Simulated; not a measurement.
Is this C2N3 structure a true minimum?

It was reached by relaxing an invented guess, and it needn't be the stable form of this composition.

Method: DFT PBE, scalar-relativistic, plane waves, PAW. Cutoff 420 eV; k points 6×6×4 on the computed 10-atom cell (Γ-centred); Gaussian smearing, width 0.02 eV; no spin polarisation.

The cell below (10 atoms, space group P6/mmm (No. 191)) is relaxed within its symmetry.

```yaml
crystal:
  lattice:
    - [7.19245, 0.00000, 0.00000]
    - [-3.59623, 6.22885, 0.00000]
    - [0.00000, 0.00000, 7.85514]
  atoms:
    - { symbol: C, position: [0.33333, 0.66667, 0.08750] }
    - { symbol: C, position: [0.33333, 0.66667, 0.91250] }
    - { symbol: C, position: [0.66667, 0.33333, 0.08750] }
    - { symbol: C, position: [0.66667, 0.33333, 0.91250] }
    - { symbol: N, position: [0.00000, 0.00000, 0.57013] }
    - { symbol: N, position: [0.00000, 0.00000, 0.42987] }
    - { symbol: N, position: [0.33333, 0.66667, 0.23605] }
    - { symbol: N, position: [0.33333, 0.66667, 0.76395] }
    - { symbol: N, position: [0.66667, 0.33333, 0.23605] }
    - { symbol: N, position: [0.66667, 0.33333, 0.76395] }
```

For the test it was strained at random (σ = 1.5 % a component), the atoms were moved at random (σ = 0.15 Å), and all was relaxed again on a coarse 3×3×2 mesh (in the run’s order of axes) with 0.10 eV smearing, with no symmetry imposed.

No dispersion correction is applied, so the spacing and binding between layers, chains or molecules are poorly described.

Question: Is the structure stable against such a distortion?

Answer: It doesn't return. The energy falls by 29 meV/atom on that mesh, the volume changes by 1.0 %, and the end has space group C2 (No. 5) at a loose tolerance. Relaxed again on a 4×4×4 mesh with 0.02 eV smearing, the new structure lies 30 meV/atom below the first (mesh in the axes of the run's cell; the cell below is made exact in the group named). Space group C2 (No. 5), monoclinic, a = 13.221 Å, b = 7.125 Å, c = 7.460 Å, β = 90.1°. C on its first site is surrounded by 1 N at 1.16 Å and 1 C at 1.38 Å; around C on its second site lie 1 N at 1.16 Å and 1 C at 1.38 Å; N on its first site is surrounded by 1 N at 1.10 Å; around N on its second site lies 1 C at 1.16 Å; 1 more site not described.

```cif
data_structure
_symmetry_space_group_name_H-M 'C2'
_symmetry_Int_Tables_number 5
_cell_length_a 13.2215
_cell_length_b 7.1248
_cell_length_c 7.4600
_cell_angle_alpha 90.000
_cell_angle_beta 90.070
_cell_angle_gamma 90.000
_cell_volume 702.73
loop_
_atom_site_label
_atom_site_type_symbol
_atom_site_symmetry_multiplicity
_atom_site_Wyckoff_symbol
_atom_site_fract_x
_atom_site_fract_y
_atom_site_fract_z
_atom_site_occupancy
C1 C 4 c 0.25892 0.06935 0.31530 1
C2 C 4 c 0.26823 0.92813 0.19078 1
N1 N 4 c 0.02084 0.00612 0.06399 1
N2 N 4 c 0.25179 0.18936 0.42054 1
N3 N 4 c 0.27666 0.80904 0.08486 1
```

Wall-clock times with 10 atoms in the input, where recorded: PBE single point, 3.3 s on 4 threads; PBE cell relaxation (3 runs), 37 s to 7.5 min each on 1 to 4 threads. They ran on AMD EPYC (Zen 3). Launch command of the longest: `dft run input.yaml --threads 4 --pin off --max-ram 10240MiB --backend cpu --events-out ev --progress --plain --runs-dir out`. This isn't a like-for-like benchmark. The hosts were shared with other jobs. The program was a development build.
